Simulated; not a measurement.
## Two states of KCoF3

```xyz
10
Lattice="0.0000 4.1223 4.1223 4.1223 0.0000 4.1223 4.1223 4.1223 0.0000" Properties=species:S:1:pos:R:3 pbc="T T T"
Co    0.0000    0.0000    0.0000
Co    4.1223    4.1223    4.1223
F     2.0612    4.1223    4.1223
F     6.1835    4.1223    4.1223
F     4.1223    2.0612    4.1223
F     4.1223    6.1835    4.1223
F     4.1223    4.1223    2.0612
F     4.1223    4.1223    6.1835
K     2.0612    2.0612    2.0612
K     6.1835    6.1835    6.1835
```

The numbers come from plane-wave PAW DFT: PBE, 420 eV, 4×4×4 Γ-centred k points, fermi-dirac occupations (width 0.1 eV). Nothing was relaxed.

State A: Co1 up, Co2 up (collinear spin). State B: Co1 up, Co2 down (collinear spin).

Question: Compare the two self-consistent states.

Answer: State B is lower by 19.4 meV an atom at zero smearing; in free energy at this smearing B lies -18.5 meV an atom from A.

| state | free energy (meV/atom) | largest moment in a small sphere (μB) | net moment (μB/cell) | gap on mesh (eV) | pressure (GPa) | largest force (eV/Å) |
| --- | --- | --- | --- | --- | --- | --- |
| A | 18.5 | 2.58 | 6.00 | 0.33 | 0.0 | 0.03 |
| B | 0.0 | 2.49 | 0.00 | 0.64 | -0.5 | 0.04 |

Origin: a known structure type with other elements, at an estimated volume, so it need not be a known compound. Caveats: gaps of Fe, Co and Ni magnets come out low on these datasets.

Of two timed runs behind this (inputs of 10 atoms), the shorter took 68 s of wall time and the longer 99 s, on 2 threads (processor not recorded). The program was a development build.
